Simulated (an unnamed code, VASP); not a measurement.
# InP in VASP and in the unnamed code

```
CELL_PARAMETERS angstrom
4.20248 0.00000 0.00000
-2.10124 3.63946 0.00000
0.00000 0.00000 18.50805
ATOMIC_POSITIONS crystal
In 0.33333 0.66667 0.27037
In 0.44444 0.55556 0.49914
P 0.66667 0.33333 0.24314
P 0.77778 0.22222 0.47190
```

Alike in both runs: task single point; functional PBE; dispersion D3(BJ); k mesh 9 × 9 × 1; occupations gaussian, width 0.05 eV; no spin polarisation.

|  | VASP | unnamed code |
| --- | --- | --- |
| version | VASP 6.6.1 | unnamed code |
| potentials or method | VASP PAW PBE potentials, release 64 (In_d, P) | scalar-relativistic, plane waves, PAW |
| plane-wave cutoff (eV) | 520 | 420 |
| valence electrons in the cell | 36 | 36 |

```tsv
	VASP	unnamed code	unnamed code less VASP
gap on the k mesh at the Fermi level (eV)	0.22	0.20	-0.015
least direct gap on the mesh (eV)	0.46	0.46	-0.002
rms of the force components (eV/Å)	0.042	0.043	+0.0009
```

With one functional, cell and mesh, what is left measures potentials, basis and numerics.

Caveats: spin-orbit coupling is left out, which moves the levels of the heavy elements.

Time and hardware:

- unnamed code: 3.4 s of wall time on 4 threads of an Arm Neoverse V2, started by `dft run input.yaml --threads 4 --pin off --max-ram 12288MiB --backend cpu --events-out ev --progress --plain --runs-dir out`.

Each time is that of a single run on a shared host, so it is rough. A run may also have computed things that aren't shown. The unnamed code was a development build. These times show the scale of the cost.
